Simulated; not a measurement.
Molecular dynamics on a 2×2×2 supercell (24 atoms) of SnSe₂ (fluorite), relaxed with r2SCAN. Forces come from PBE in a plane-wave code: Langevin thermostat and barostat (NPT), 600 K, steps of 2 fs. Computed, non-magnetic; the trajectory is short and the cell small, so nothing here is a converged average. The structure comes from a prototype and may be hypothetical.

```yaml
crystal:
  lattice:
    - [0.0, 6.8137107265, 6.8137107265]
    - [6.8137107265, 0.0, 6.8137107265]
    - [6.8137107265, 6.8137107265, 0.0]
  atoms:
    - { symbol: Sn, position: [0.0, 0.0, 0.0] }
    - { symbol: Se, position: [0.125, 0.125, 0.125] }
    - { symbol: Se, position: [0.375, 0.375, 0.375] }
    - { symbol: Sn, position: [0.0, 0.0, 0.5] }
    - { symbol: Se, position: [0.125, 0.125, 0.625] }
    - { symbol: Se, position: [0.375, 0.375, 0.875] }
    - { symbol: Sn, position: [0.0, 0.5, 0.0] }
    - { symbol: Se, position: [0.125, 0.625, 0.125] }
    - { symbol: Se, position: [0.375, 0.875, 0.375] }
    - { symbol: Sn, position: [0.0, 0.5, 0.5] }
    - { symbol: Se, position: [0.125, 0.625, 0.625] }
    - { symbol: Se, position: [0.375, 0.875, 0.875] }
    - { symbol: Sn, position: [0.5, 0.0, 0.0] }
    - { symbol: Se, position: [0.625, 0.125, 0.125] }
    - { symbol: Se, position: [0.875, 0.375, 0.375] }
    - { symbol: Sn, position: [0.5, 0.0, 0.5] }
    - { symbol: Se, position: [0.625, 0.125, 0.625] }
    - { symbol: Se, position: [0.875, 0.375, 0.875] }
    - { symbol: Sn, position: [0.5, 0.5, 0.0] }
    - { symbol: Se, position: [0.625, 0.625, 0.125] }
    - { symbol: Se, position: [0.875, 0.875, 0.375] }
    - { symbol: Sn, position: [0.5, 0.5, 0.5] }
    - { symbol: Se, position: [0.625, 0.625, 0.625] }
    - { symbol: Se, position: [0.875, 0.875, 0.875] }
kpoints:
  mp_grid: { grid: [2, 2, 2] }
hamiltonian:
  xc: pbe
scf:
  occupations: { method: fermi_dirac, width: 0.052 }
md:
  ensemble: npt_langevin
  temperature: 600
  timestep: 2.0
  n_steps: 40
  initial_velocities: maxwell_boltzmann
  seed: 6362
```

Command: `dft run input.yaml --threads 4 --pin off --max-ram 3686MiB --backend cpu --events-out ev --progress --plain --runs-dir out`.

```tsv
step	t (fs)	T (K)	free energy F from step 0 (meV/atom)	kinetic energy (meV/atom)	pressure (GPa)	volume (Å³/atom)	largest force (eV/Å)
0	0	575	0.0	74.3	1.94	26.36	0.00
1	2	574	-0.1	74.2	1.92	26.37	0.02
2	4	600	-0.3	77.6	1.91	26.39	0.04
3	6	627	-0.4	81.1	1.89	26.40	0.07
4	8	644	-0.7	83.3	1.85	26.43	0.10
5	10	649	-1.1	83.9	1.78	26.47	0.12
6	12	649	-1.5	83.9	1.71	26.52	0.16
7	14	648	-1.8	83.7	1.61	26.57	0.19
8	16	667	-2.2	86.2	1.52	26.64	0.22
9	18	638	-2.6	82.5	1.41	26.70	0.24
10	20	641	-2.9	82.8	1.31	26.77	0.27
11	22	686	-3.1	88.7	1.23	26.84	0.31
```

The temperature starts at 575 K, is lowest at step 1 (574 K, 2 fs) and ends at 686 K. The job's limit cut the run after 11 of 40 steps.

Positions (Å) and forces (eV/Å) at step 11:
```
cell (Å): 0.000 6.855 6.855; 6.855 0.000 6.855; 6.855 6.855 0.000
Sn   0.030   0.046  -0.103    -0.035  -0.142   0.137
Se   1.741   1.774   1.697    -0.053   0.112  -0.178
Se   5.047   5.085   5.156    -0.094   0.178  -0.134
Sn   3.489   3.497   0.022    -0.053  -0.247  -0.021
Se   5.116   5.113   1.697     0.173   0.040   0.070
Se   8.528   8.654   5.134     0.029  -0.108   0.119
Sn   3.388   0.028   3.425     0.052  -0.031   0.091
Se   5.171   1.825   5.146     0.075   0.190   0.107
Se   8.630   5.177   8.503     0.070   0.132   0.219
Sn   6.852   3.504   3.411     0.071  -0.048  -0.008
Se   8.547   5.080   5.198    -0.218  -0.105   0.112
Se  11.908   8.486   8.495    -0.020  -0.107  -0.060
Sn   0.059   3.418   3.448    -0.091   0.095  -0.143
Se   1.799   5.104   5.190     0.055   0.032  -0.046
Se   5.135   8.558   8.672     0.043  -0.011   0.038
Sn   3.436   6.881   3.373    -0.033  -0.100   0.159
Se   5.131   8.571   5.142    -0.031  -0.039   0.031
Se   8.669  12.021   8.584    -0.021  -0.003  -0.061
Sn   3.378   3.333   6.881     0.007   0.065   0.072
Se   5.119   5.132   8.536     0.058  -0.101  -0.151
Se   8.562   8.512  12.025     0.178  -0.054  -0.244
Sn   6.885   6.850   6.910    -0.187  -0.037  -0.103
Se   8.559   8.508   8.544    -0.104   0.179   0.045
Se  12.047  11.894  12.027     0.127   0.108  -0.052
```

The PBE dynamics run behind this (24 atoms in its input) was stopped at its time limit after 7.7 min of wall time on 4 threads (processor not recorded). The program was a development build.
